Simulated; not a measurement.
Relaxing LuSb in the wurtzite type

First guess:

```
CELL_PARAMETERS angstrom
4.55586 0.00000 0.00000
-2.27793 3.94549 0.00000
0.00000 0.00000 7.42605
ATOMIC_POSITIONS crystal
Lu 0.33333 0.66667 0.00000
Lu 0.66667 0.33333 0.50000
Sb 0.33333 0.66667 0.37600
Sb 0.66667 0.33333 0.87600
```

Method: DFT, PBE, PAW with the program's default frozen-core files, scalar-relativistic.

Cell and atoms relax within the symmetry of the start on a 8×8×5 k mesh with 0.08 eV Fermi–Dirac smearing.

The start is built from a prototype, known or not as a phase of this compound; the cutoff is 420 eV.

No spin–orbit coupling, which matters for the heavy atoms here.

(1) What is the pressure of the first guess?

(2) What does it relax to?

(3) How much energy does the relaxation release?

Answers

(1) 9.74 GPa.

(2) a = 5.185 Å, b = 5.185 Å, c = 6.034 Å, α = 90.00°, β = 90.00°, γ = 120.00° (conventional cell), 35.13 Å³ per atom:
```
CELL_PARAMETERS angstrom
5.18537 0.00000 0.00000
-2.59269 4.49066 0.00000
0.00000 0.00000 6.03375
ATOMIC_POSITIONS crystal
Lu 0.33333 0.66667 0.93800
Lu 0.66667 0.33333 0.43800
Sb 0.33333 0.66667 0.43800
Sb 0.66667 0.33333 0.93800
```
It has left the symmetry of the starting type.

(3) 408 meV/atom.

The run behind this (4 atoms in its input) took 5.6 min of wall time on one thread of Arm Neoverse V1, with a peak memory of 0.44 GiB. Launch command: `dft run input.yaml --threads 1 --pin off --max-ram 4096MiB --backend cpu --events-out ev --progress --plain --runs-dir out`. The host was shared, and the program was a development build.
